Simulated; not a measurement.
## Si/ZrSe2/Ca: a contact from a semiconductor to a metal

Aim: where the metal's Fermi level sits in the semiconductor's gap in Si/ZrSe2/Ca, and what the stack passes. The semiconductor is Si diamond(111), undoped, with its far face capped by hydrogen, and the metal is Ca fcc(111), with ZrSe2 1T layers between them (two layers in the relaxed core). After relaxation the nearest pair at the metal is Ca–Se at 2.97 Å, at a slant. The common net has a side of 3.868 Å, which strains the semiconductor by +0.0 %, the layer between by +2.3 % and the metal by -0.9 %, against typed lattice constants near PBE's. The first steps treat the bulk crystals alone.

Main program and level: unnamed code; PBE+D3(BJ) DFT, plane waves, PAW files, in the first sound run; inputs show where later runs differ.

### 1. Starting point

It takes space group Fd-3m (No. 227, cubic). The conventional cell has a = 5.470 Å, b = 5.470 Å, c = 5.470 Å, α = 90.00°, β = 90.00°, γ = 90.00°. Nearest to Si lie 4 Si at 2.37 Å.

### 2. The strained electrode, 6 atoms, electrode Si diamond(111)

The electrode is held to the junction's net and relaxed along the normal; its spacing is used for the ideal lead layers.

The input, input.yaml:

```yaml
crystal:
  lattice:
    - [3.868, 0.0, 0.0]
    - [-1.934, 3.3497862618, 0.0]
    - [0.0, 0.0, 9.474102032]
  atoms:
    - { symbol: Si, position: [0.0, 0.0, 0.0] }
    - { symbol: Si, position: [0.0, 0.0, 0.25] }
    - { symbol: Si, position: [0.3333333333, 0.6666666667, 0.3333333333] }
    - { symbol: Si, position: [0.3333333333, 0.6666666667, 0.5833333333] }
    - { symbol: Si, position: [0.6666666667, 0.3333333333, 0.6666666667] }
    - { symbol: Si, position: [0.6666666667, 0.3333333333, 0.9166666667] }
kpoints:
  mp_grid: { grid: [12, 12, 3] }
scf:
  occupations: { method: fermi_dirac, width: 0.1 }
  max_iter: 150
hamiltonian:
  xc: pbe
  dispersion: d3bj
relax:
  f_tol: 0.01
  max_steps: 40
  cell: { fix: [a, b, angles] }
```

On the command line:

```console
$ dft run input.yaml --threads 4 --pin off --max-ram 16384MiB --backend cpu --events-out ev --progress --plain --runs-dir out
```

Numbers of over 12 decimals in the logs are rounded to 6 here.

Output:

```text
Engine: dft, aarch64-unknown-linux-gnu
Pseudopotentials: kind: paw
Pseudopotential: Si, paw, valence charge 4, recommended cutoff 420 eV (normal), Si.paw
Functional definition: PBE
  parameter kappa = 0.804
  parameter beta = 0.066725
  exchange = pbe_x(kappa = kappa, mu = beta*pi^2/3)
  correlation = pbe_c(beta = beta)
Crystal: 6 atoms, lattice volume = 122.756 Å³
Basis set: ecut = 420 eV, 2431 PW (Γ), exchange–correlation on 54×54×128 points (8 copies of the dense FFT grid, shifted against one another)
Bands: 18, of which v1, the nominal top of the filled ones, is band 12 counted from 1 (11 counted from 0)
Symmetry: 36 space group operations
Space group: R-3m (ITA 166), of the structure as read, at distance tolerance 5.0e-5 Å
k-points: 50 of 432
Non-local potential: Si, projectors of the file, l = 0: 2, l = 1: 2, l = 2: 2
PAW form: soft (Blöchl's): semilocal exchange-correlation on the pseudo side does not see the compensation charge
PAW one-centre angular grid: Si, 110 points (default); XC on 64 Gauss nodes
Initial density: superposition of atomic densities (neutral atoms: chi_scale 0, normalization atom), corrected by the library's trained network
Initial wavefunctions: pseudopotential atomic-orbital guess
Functional: x = pbe(κ = 0.804, μ = 0.219515), c = pbe(β = 0.066725)
SCF iter   1: F=—  HF=-3816.706091 eV  |F-HF|=—  |Δ(HF+E_count)|=         —  Δρ=1.29e-3  dr2=1.36e-3  ethr=1.77e-3  ⟨swp⟩=6.6  Hψ=5602  notcnv=0
preconditioner: auto → Resta (q_TF=auto, 2.079 Å⁻¹)  ε∞=5.4  [insulator: Δε(μ)=0.737 eV  Ē_g=7.830 eV  σ=0.100 eV  W_gap=0.95  n_scr=24 (ndim 8)  ℏωp=16.4 eV  f_vac=0.000  D(μ)=0.04/eV (n_scr^D=0)  ε∞_Penn≈5.4]
SCF iter   2: F=—  HF=-3816.707039 eV  |F-HF|=—  |Δ(HF+E_count)|=   9.48e-4  Δρ=6.96e-4  dr2=4.14e-4  ethr=5.68e-6  ⟨swp⟩=2.3  Hψ=1814  notcnv=0
SCF iter   3: F=—  HF=-3816.707194 eV  |F-HF|=—  |Δ(HF+E_count)|=   1.56e-4  Δρ=8.37e-5  dr2=1.12e-5  ethr=1.73e-6  ⟨swp⟩=2.0  Hψ=1500  notcnv=0
SCF iter   4: F=—  HF=-3816.707205 eV  |F-HF|=—  |Δ(HF+E_count)|=   1.06e-5  Δρ=2.15e-5  dr2=9.43e-7  ethr=4.66e-8  ⟨swp⟩=2.0  Hψ=1500  notcnv=0
iter 5 did not close the SCF: its close was put off for the readings that it lacked (scf_convergence_deferred on its scf_iter line)
SCF iter   5: F=-3816.707206 eV  HF=-3816.707206 eV  |F-HF|=2.62e-8  |Δ(HF+E_count)|=   9.27e-7  Δρ=4.84e-6  dr2=1.59e-8  ethr=3.93e-9  ⟨swp⟩=2.0  Hψ=1496  notcnv=0
SCF iter   6: F=-3816.707206 eV  HF=-3816.707206 eV  |F-HF|=8.87e-11  |Δ(HF+E_count)|=   3.07e-8  Δρ=1.61e-6  dr2=2.12e-9  ethr=6.62e-11  ⟨swp⟩=2.1  Hψ=3017  notcnv=0
SCF 1 converged in 6 iterations: F = -3816.707206 eV  dr2 = 2.12e-9
  greatest PAW one-centre occupation: 0.633 electrons in one spin orbital (limit 2), on the Si atom at site 5 (counted from 0), in its partial waves of l = 0
relax step   1: F+E_penalty+E_count = -3816.70720598 eV  Δ(F+E_penalty+E_count) = +0.000e0 eV  max|allowed force component| = 7.098e-4 eV/Å  Δτ_max = 0.0000 Å  P = -2.300 GPa  Ω = 122.756 Å³  fix = [a, b, alpha, beta, gamma]  reactions: a -2.298, b -2.298 GPa  (6 SCF iters, dr2 threshold 1.00e-7 eV, accepted)
Crystal: 6 atoms, lattice volume = 121.186 Å³
Basis set: ecut = 420 eV, 2359 PW (Γ), exchange–correlation on 54×54×128 points (8 copies of the dense FFT grid, shifted against one another)
Initial density: handed on by an earlier stage of this run
Initial wavefunctions: those handed on with the density
iter 1 solved again at ethr=7.84e-6 eV; its pass at ethr=3.10e-3 eV (dr2=1.88e-3 eV) is discarded
SCF iter   1: F=—  HF=-3816.719086 eV  |F-HF|=—  |Δ(HF+E_count)|=         —  Δρ=1.19e-3  dr2=2.47e-3  ethr=7.84e-6  ⟨swp⟩=2.4  Hψ=5887  notcnv=0
preconditioner: auto → Resta (q_TF=auto, 2.083 Å⁻¹)  ε∞=5.4  [insulator: Δε(μ)=0.585 eV  Ē_g=7.878 eV  σ=0.100 eV  W_gap=0.88  n_scr=24 (ndim 8)  ℏωp=16.5 eV  f_vac=0.000  D(μ)=0.05/eV (n_scr^D=0)  ε∞_Penn≈5.4]
SCF iter   2: F=—  HF=-3816.718476 eV  |F-HF|=—  |Δ(HF+E_count)|=   6.10e-4  Δρ=6.60e-4  dr2=7.82e-4  ethr=7.84e-6  ⟨swp⟩=1.8  Hψ=1251  notcnv=0
SCF iter   3: F=—  HF=-3816.718263 eV  |F-HF|=—  |Δ(HF+E_count)|=   2.14e-4  Δρ=7.76e-5  dr2=9.38e-6  ethr=3.26e-6  ⟨swp⟩=2.4  Hψ=1427  notcnv=0
SCF iter   4: F=—  HF=-3816.718281 eV  |F-HF|=—  |Δ(HF+E_count)|=   1.87e-5  Δρ=1.11e-5  dr2=1.36e-7  ethr=2.50e-9  ⟨swp⟩=5.0  Hψ=3341  notcnv=0
SCF iter   5: F=-3816.718282 eV  HF=-3816.718282 eV  |F-HF|=1.83e-8  |Δ(HF+E_count)|=   2.93e-7  Δρ=2.68e-6  dr2=6.81e-9  ethr=5.66e-10  ⟨swp⟩=2.0  Hψ=3197  notcnv=0
SCF 2 converged in 5 iterations: F = -3816.718282 eV  dr2 = 6.81e-9
  greatest PAW one-centre occupation: 0.634 electrons in one spin orbital (limit 2), on the Si atom at site 5 (counted from 0), in its partial waves of l = 0
relax step   2: F+E_penalty+E_count = -3816.71828162 eV  Δ(F+E_penalty+E_count) = -1.108e-2 eV  max|allowed force component| = 5.546e-2 eV/Å  Δτ_max = 0.0077 Å  P = -1.243 GPa  Ω = 121.186 Å³  energy of the carried Pulay correction = +2.126e-4 eV  fix = [a, b, alpha, beta, gamma]  reactions: a -1.782, b -1.782 GPa  (5 SCF iters, dr2 threshold 6.00e-7 eV, accepted)
Crystal: 6 atoms, lattice volume = 121.212 Å³
iter 1 solved again at ethr=4.08e-8 eV; its pass at ethr=3.10e-3 eV (dr2=9.80e-6 eV) is discarded
SCF iter   1: F=—  HF=-3816.718609 eV  |F-HF|=—  |Δ(HF+E_count)|=         —  Δρ=1.24e-4  dr2=1.19e-5  ethr=4.08e-8  ⟨swp⟩=2.9  Hψ=6000  notcnv=0
preconditioner: auto → Resta (q_TF=auto, 2.083 Å⁻¹)  ε∞=5.4  [insulator: Δε(μ)=0.582 eV  Ē_g=7.875 eV  σ=0.100 eV  W_gap=0.88  n_scr=24 (ndim 8)  ℏωp=16.5 eV  f_vac=0.000  D(μ)=0.05/eV (n_scr^D=0)  ε∞_Penn≈5.4]
SCF iter   2: F=—  HF=-3816.718616 eV  |F-HF|=—  |Δ(HF+E_count)|=   6.67e-6  Δρ=7.15e-5  dr2=4.04e-6  ethr=4.08e-8  ⟨swp⟩=1.0  Hψ=900  notcnv=0
SCF iter   3: F=-3816.718616 eV  HF=-3816.718616 eV  |F-HF|=9.04e-9  |Δ(HF+E_count)|=   8.34e-8  Δρ=4.14e-6  dr2=3.00e-8  ethr=8.01e-10  ⟨swp⟩=3.4  Hψ=3239  notcnv=0
SCF 3 converged in 3 iterations: F = -3816.718616 eV  dr2 = 3.00e-8
relax step   3: F+E_penalty+E_count = -3816.71861603 eV  Δ(F+E_penalty+E_count) = -3.344e-4 eV  max|allowed force component| = 1.198e-2 eV/Å  Δτ_max = 0.0018 Å  P = -1.255 GPa  Ω = 121.212 Å³  energy of the carried Pulay correction = +2.091e-4 eV  fix = [a, b, alpha, beta, gamma]  reactions: a -1.860, b -1.860 GPa  (3 SCF iters, dr2 threshold 1.92e-7 eV, accepted)
[...]
relax step   4: F+E_penalty+E_count = -3816.71863267 eV  Δ(F+E_penalty+E_count) = -1.663e-5 eV  max|allowed force component| = 1.261e-4 eV/Å  Δτ_max = 0.0004 Å  P = -1.253 GPa  Ω = 121.210 Å³  energy of the carried Pulay correction = +2.094e-4 eV  fix = [a, b, alpha, beta, gamma]  reactions: a -1.878, b -1.878 GPa  (3 SCF iters, dr2 threshold 8.97e-9 eV, accepted)
Initial wavefunctions: pseudopotential atomic-orbital guess (no wavefunctions were taken with the density)
iter 1 solved again at ethr=5.22e-8 eV; its pass at ethr=3.10e-3 eV (dr2=1.25e-5 eV) is discarded
SCF iter   1: F=—  HF=-3816.718439 eV  |F-HF|=—  |Δ(HF+E_count)|=         —  Δρ=9.37e-6  dr2=1.31e-8  ethr=5.22e-8  ⟨swp⟩=3.2  Hψ=8310  notcnv=0
preconditioner: auto → Resta (q_TF=auto, 2.083 Å⁻¹)  ε∞=5.4  [insulator: Δε(μ)=0.587 eV  Ē_g=7.875 eV  σ=0.100 eV  W_gap=0.88  n_scr=24 (ndim 8)  ℏωp=16.5 eV  f_vac=0.000  D(μ)=0.05/eV (n_scr^D=0)  ε∞_Penn≈5.4]
SCF iter   2: F=—  HF=-3816.718447 eV  |F-HF|=—  |Δ(HF+E_count)|=   8.35e-6  Δρ=4.88e-6  dr2=3.80e-9  ethr=5.46e-11  ⟨swp⟩=2.2  Hψ=1527  notcnv=0
SCF iter   3: F=—  HF=-3816.718447 eV  |F-HF|=—  |Δ(HF+E_count)|=   5.57e-8  Δρ=4.95e-7  dr2=2.07e-10  ethr=1.58e-11  ⟨swp⟩=2.0  Hψ=1500  notcnv=0
SCF iter   4: F=-3816.718447 eV  HF=-3816.718447 eV  |F-HF|=6.91e-11  |Δ(HF+E_count)|=  2.20e-10  Δρ=2.52e-7  dr2=4.51e-11  ethr=1.00e-12  ⟨swp⟩=4.0  Hψ=2906  notcnv=0
SCF 5 converged in 4 iterations: F = -3816.718447 eV  dr2 = 4.51e-11
relax step   5: F+E_penalty+E_count = -3816.71844694 eV  Δ(F+E_penalty+E_count) = +1.857e-4 eV  max|allowed force component| = 9.812e-5 eV/Å  Δτ_max = 0.0000 Å  P = -1.255 GPa  Ω = 121.210 Å³  fix = [a, b, alpha, beta, gamma]  reactions: a -1.880, b -1.880 GPa  stress off target by 7.04e-3 GPa on what of the cell is left free  SCF on the basis re-selected at this cell (its energy is not comparable with the rows above)  (4 SCF iters)
basis re-selected at this cell: Δ(F+E_penalty+E_count) = +1.857e-4 eV, ΔP = -0.003 GPa vs the last step (what re-selecting the basis moved, of the pressure what is left beyond the Pulay correction that the steps carried, after the strain that the cell walked since its last selection, with what the two solves' SCF thresholds leave and, on support functions, any second-order correction that the steps lacked; it is no m [...]
SCF converged after 4 iterations
Free energy (F): -3816.718447 eV
Harris-Foulkes:  -3816.718447 eV  (|F-HF|=6.91e-11)
Internal energy: -3816.715791 eV  (E = F + TS)
E sigma→0 (E₀):  -3816.717119 eV
Entropy (-TS):   -0.002656 eV (-0.443 meV/atom)
Fermi energy:    6.444853 eV
--- Per-component energies (eV) ---
  E_band       = 26.337362
  E_kinetic    = 241.634332
  E_local      = -166.079623  (includes V_loc(G=0)·N_el)
  E_nonlocal   = 155.730649
  E_hartree    = 45.053883
  E_xc         = -330.911956
  E_vxc        = -280.174338  (∫ρ·V_xc dr)
  E_paw        = -3076.727732  (= ΣΔE_a)
  E_vpaw       = -14.881490  (= ΣTr[D̂ρ^β])
  E_aug_tail   = 0.000037  (compensation charges beyond the density's cutoff)
  E_ewald      = -683.546617
  E_disp       = -1.868764  (pairwise vdW)
  E_smearing   = -0.002656  (= −TS)
  E_closure    = 0.000000  (closes the sum)
  Σ components = -3816.718447   (vs F -3816.718447, Δ=0.00e0)
--- Forces (eV/Å), atoms counted from 1 ---
  atom   1  Si     0.00000000     0.00000000     0.00009812
  atom   2  Si    -0.00000000    -0.00000000    -0.00009812
  atom   3  Si    -0.00000000     0.00000000     0.00009812
  atom   4  Si     0.00000000    -0.00000000    -0.00009812
  atom   5  Si    -0.00000000     0.00000000     0.00009812
  atom   6  Si     0.00000000    -0.00000000    -0.00009812
  max |Σ_I F_I| component: 8.33e-17 eV/Å
--- Stress (GPa, compression-positive) ---
       -1.879640      -0.000000      -0.000000
        0.000000      -1.879640      -0.000000
       -0.000000      -0.000000      -0.007041
  P = ⅓ Tr σ = -1.2554 GPa (-12.554 kbar)
--- Relaxed structure (4 steps of the walk, 4 accepted, 1 SCFs on fresh bases) ---
  F+E_penalty+E_count = -3816.71844694 eV   max|allowed force component| = 9.812e-5 eV/Å   (the final SCF, on the basis selected at the relaxed cell)
  cell:  # Å, volume = 121.2100 Å³
    - [3.868000, 0, 0]
    - [-1.934000, 3.349786, 0]
    - [0, 0, 9.354809]
  atoms:
    - { symbol: Si, position: [-1.0521212762254084e-19, 0, -0.000580357] }
    - { symbol: Si, position: [1.0521212762254078e-19, 0, 0.250580] }
    - { symbol: Si, position: [0.333333, 0.666667, 0.332753] }
    - { symbol: Si, position: [0.333333, 0.666667, 0.583914] }
    - { symbol: Si, position: [0.666667, 0.333333, 0.666086] }
    - { symbol: Si, position: [0.666667, 0.333333, 0.917247] }
```

Wall time 5.9 s (4 threads of Arm Neoverse V2, shared host); peak memory 0.44 GiB.

Step by step:

```csv
step,energy less that of the first step (eV),largest force component (eV/Å),pressure (GPa),volume (Å³)
1,0.0000,0.0007,-2.30,122.76
2,-0.0111,0.0555,-1.24,121.19
3,-0.0114,0.0120,-1.26,121.21
4,-0.0114,0.0001,-1.25,121.21
5*,-0.0112,0.0001,-1.26,121.21
```

Relaxation steps marked * repeat the geometry before them on a plane-wave basis chosen anew for their cell, so energy and pressure can jump there.

Forces are held to the 36 operations that the run works with; a distortion that breaks them can't arise in this run.

```csv
cell as run,before,after,change
a (Å),3.868,3.868,-0.0 %
b (Å),3.868,3.868,-0.0 %
c (Å),9.474,9.355,-1.3 %
volume (Å³/atom),20.46,20.20,-1.3 %
```

The relaxed structure:

```xyz
6
Lattice="3.8680 0.0000 0.0000 -1.9340 3.3498 0.0000 0.0000 0.0000 9.3548" Properties=species:S:1:pos:R:3 pbc="T T T"
Si    0.0000    0.0000   -0.0054
Si    0.0000    0.0000    2.3441
Si    0.0000    2.2332    3.1128
Si    0.0000    2.2332    5.4624
Si    1.9340    1.1166    6.2311
Si    1.9340    1.1166    8.5807
```

Numbers from this step:

- free energy: -3816.7184 eV
- Fermi energy: 6.445 eV
- pressure: -1.255 GPa

The relaxation ends with a largest force component of 9.8e-5 eV/Å.

### 3. The strained electrode, 3 atoms, electrode Ca fcc(111)

System of this step: Ca. Symmetry: R-3m, No. 166, trigonal system. The conventional cell has a = 3.868 Å, b = 3.868 Å, c = 9.621 Å, α = 90.00°, β = 90.00°, γ = 120.00°. Nearest to Ca lie 12 Ca at 3.87 to 3.91 Å.

The electrode is held to the junction's net and relaxed along the normal; its spacing is used for the ideal lead layers.

input.yaml, the sections that differ from step 2:

```yaml
crystal:
  lattice:
    - [3.868, 0.0, 0.0]
    - [-1.934, 3.3497862618, 0.0]
    - [0.0, 0.0, 9.6213263507]
  atoms:
    - { symbol: Ca, position: [0.0, 0.0, 0.0] }
    - { symbol: Ca, position: [0.3333333333, 0.6666666667, 0.3333333333] }
    - { symbol: Ca, position: [0.6666666667, 0.3333333333, 0.6666666667] }
# kpoints, scf, hamiltonian, relax: as in step 2
```

Output:

```text
[...]
Crystal: 3 atoms, lattice volume = 124.663 Å³
Basis set: ecut = 420 eV, 2493 PW (Γ), exchange–correlation on 54×54×144 points (8 copies of the dense FFT grid, shifted against one another)
Bands: 19, of which v1, the nominal top of the filled ones, is band 15 counted from 1 (14 counted from 0)
Symmetry: 36 space group operations
[...]
k-points: 50 of 432
[...]
SCF iter   1: F=—  HF=-5451.338852 eV  |F-HF|=—  |Δ(HF+E_count)|=         —  Δρ=7.35e-4  dr2=6.05e-4  ethr=1.77e-3  ⟨swp⟩=8.3  Hψ=11268  notcnv=0
automatic band count: the SCF goes on with 23 bands, as 19 were too few: the levels above may hold too much charge
[...]
SCF iter   2: F=—  HF=-5451.340129 eV  |F-HF|=—  |Δ(HF+E_count)|=   1.28e-3  Δρ=3.99e-4  dr2=1.55e-4  ethr=2.02e-6  ⟨swp⟩=2.5  Hψ=2383  notcnv=0
[...]
SCF iter   6: F=-5451.340349 eV  HF=-5451.340349 eV  |F-HF|=2.02e-10  |Δ(HF+E_count)|=   3.45e-9  Δρ=2.59e-6  dr2=1.42e-8  ethr=3.33e-10  ⟨swp⟩=4.0  Hψ=3063  notcnv=0
SCF 1 converged in 6 iterations: F = -5451.340349 eV  dr2 = 1.42e-8
[...]
relax step   1: F+E_penalty+E_count = -5451.34034892 eV  Δ(F+E_penalty+E_count) = +0.000e0 eV  max|allowed force component| = 3.610e-26 eV/Å  Δτ_max = 0.0000 Å  P = -0.603 GPa  Ω = 124.663 Å³  fix = [a, b, alpha, beta, gamma]  reactions: a -0.376, b -0.376 GPa  (6 SCF iters, dr2 threshold 1.00e-7 eV, accepted)
Crystal: 3 atoms, lattice volume = 123.082 Å³
Basis set: ecut = 420 eV, 2431 PW (Γ), exchange–correlation on 54×54×144 points (8 copies of the dense FFT grid, shifted against one another)
Bands: 23, of which v1, the nominal top of the filled ones, is band 15 counted from 1 (14 counted from 0)
[...]
SCF iter   4: F=-5451.348463 eV  HF=-5451.348463 eV  |F-HF|=2.03e-8  |Δ(HF+E_count)|=   2.21e-8  Δρ=7.94e-6  dr2=1.06e-7  ethr=1.00e-9  ⟨swp⟩=4.0  Hψ=3430  notcnv=0
SCF 2 converged in 4 iterations: F = -5451.348463 eV  dr2 = 1.06e-7
relax step   2: F+E_penalty+E_count = -5451.34846259 eV  Δ(F+E_penalty+E_count) = -8.114e-3 eV  max|allowed force component| = 2.563e-26 eV/Å  Δτ_max = 0.0000 Å  P = -0.391 GPa  Ω = 123.082 Å³  energy of the carried Pulay correction = +6.290e-5 eV  fix = [a, b, alpha, beta, gamma]  reactions: a -0.302, b -0.302 GPa  (4 SCF iters, dr2 threshold 3.00e-7 eV, accepted)
Crystal: 3 atoms, lattice volume = 121.236 Å³
Basis set: ecut = 420 eV, 2359 PW (Γ), exchange–correlation on 54×54×144 points (8 copies of the dense FFT grid, shifted against one another)
[...]
SCF iter   4: F=-5451.351564 eV  HF=-5451.351564 eV  |F-HF|=2.93e-8  |Δ(HF+E_count)|=   9.69e-8  Δρ=9.30e-6  dr2=1.36e-7  ethr=1.00e-9  ⟨swp⟩=3.0  Hψ=3892  notcnv=0
SCF 3 converged in 4 iterations: F = -5451.351564 eV  dr2 = 1.36e-7
relax step   3: F+E_penalty+E_count = -5451.35156363 eV  Δ(F+E_penalty+E_count) = -3.101e-3 eV  max|allowed force component| = 2.903e-26 eV/Å  Δτ_max = 0.0000 Å  P = -0.122 GPa  Ω = 121.236 Å³  energy of the carried Pulay correction = +1.373e-4 eV  fix = [a, b, alpha, beta, gamma]  reactions: a -0.210, b -0.210 GPa  (4 SCF iters, dr2 threshold 3.00e-7 eV, accepted)
[...]
relax step   4: F+E_penalty+E_count = -5451.35158222 eV  Δ(F+E_penalty+E_count) = -1.859e-5 eV  max|allowed force component| = 6.504e-27 eV/Å  Δτ_max = 0.0000 Å  P = -0.146 GPa  Ω = 121.393 Å³  energy of the carried Pulay correction = +1.310e-4 eV  fix = [a, b, alpha, beta, gamma]  reactions: a -0.218, b -0.218 GPa  (4 SCF iters, dr2 threshold 7.00e-9 eV, accepted)
Basis set: ecut = 420 eV, 2359 PW (Γ), exchange–correlation on 54×54×128 points (8 copies of the dense FFT grid, shifted against one another)
[...]
SCF iter   5: F=-5451.351455 eV  HF=-5451.351455 eV  |F-HF|=1.82e-12  |Δ(HF+E_count)|=  1.46e-11  Δρ=4.46e-8  dr2=2.68e-12  ethr=1.00e-12  ⟨swp⟩=5.2  Hψ=4059  notcnv=0
SCF 5 converged in 5 iterations: F = -5451.351455 eV  dr2 = 2.68e-12
relax step   5: F+E_penalty+E_count = -5451.35145470 eV  Δ(F+E_penalty+E_count) = +1.275e-4 eV  max|allowed force component| = 1.045e-27 eV/Å  Δτ_max = 0.0000 Å  P = -0.146 GPa  Ω = 121.393 Å³  fix = [a, b, alpha, beta, gamma]  reactions: a -0.218, b -0.218 GPa  stress off target by 2.68e-3 GPa on what of the cell is left free  SCF on the basis re-selected at this cell (its energy is not comparable with the rows above)  (5 SCF iters)
[...]
SCF converged after 5 iterations
Free energy (F): -5451.351455 eV
[...]
Internal energy: -5451.236548 eV  (E = F + TS)
E sigma→0 (E₀):  -5451.294001 eV
Entropy (-TS):   -0.114907 eV (-38.302 meV/atom)
Fermi energy:    5.246464 eV
[...]
--- Stress (GPa, compression-positive) ---
       -0.218351      -0.000000       0.000000
       -0.000000      -0.218351      -0.000000
        0.000000      -0.000000      -0.002685
  P = ⅓ Tr σ = -0.1465 GPa (-1.465 kbar)
--- Relaxed structure (4 steps of the walk, 4 accepted, 1 SCFs on fresh bases) ---
[...]
cell:  # Å, volume = 121.3928 Å³
    - [3.868000, 0, 0]
    - [-1.934000, 3.349786, 0]
    - [0, 0, 9.368917]
  atoms:
    - { symbol: Ca, position: [0, 0, 0] }
    - { symbol: Ca, position: [0.333333, 0.666667, 0.333333] }
    - { symbol: Ca, position: [0.666667, 0.333333, 0.666667] }
```

Run time: 6 s. Hardware: 4 threads; peak memory 0.46 GiB; 23 s of CPU time.

Relaxation path:

```csv
step,energy less that of the first step (eV),largest force component (eV/Å),pressure (GPa),volume (Å³)
1,0.0000,0.0000,-0.60,124.66
2,-0.0081,0.0000,-0.39,123.08
3,-0.0112,0.0000,-0.12,121.24
4,-0.0112,0.0000,-0.15,121.39
5*,-0.0111,0.0000,-0.15,121.39
```

Relaxation steps marked * repeat the geometry before them on a plane-wave basis chosen anew for their cell, so energy and pressure can jump there.

Forces are held to the 36 operations that the run works with; a distortion that breaks them can't arise in this run.

```csv
"conventional cell, symmetrised",before,after,change
a (Å),3.868,3.868,-0.0 %
b (Å),3.868,3.868,-0.0 %
c (Å),9.621,9.369,-2.6 %
volume (Å³/atom),41.55,40.46,-2.6 %
```

Final coordinates:

```xyz
3
Lattice="3.8680 0.0000 0.0000 -1.9340 3.3498 0.0000 0.0000 0.0000 9.3689" Properties=species:S:1:pos:R:3 pbc="T T T"
Ca    0.0000    0.0000    0.0000
Ca    0.0000    2.2332    3.1230
Ca    1.9340    1.1166    6.2459
```

This step gave:

- free energy: -5451.3515 eV
- Fermi energy: 5.246 eV
- pressure: -0.1465 GPa

(Part 1 of 5 ends here.)

[Logs are printed without paths, hosts, clocks, repeated set-up lines and the standing remarks that a program may print on its own settings, such as how far it seeks lower states.]

[Hosts, paths, dates, database ids (printed as entryN), source tags and the programs' standing remarks are cut or masked in the printed files.]
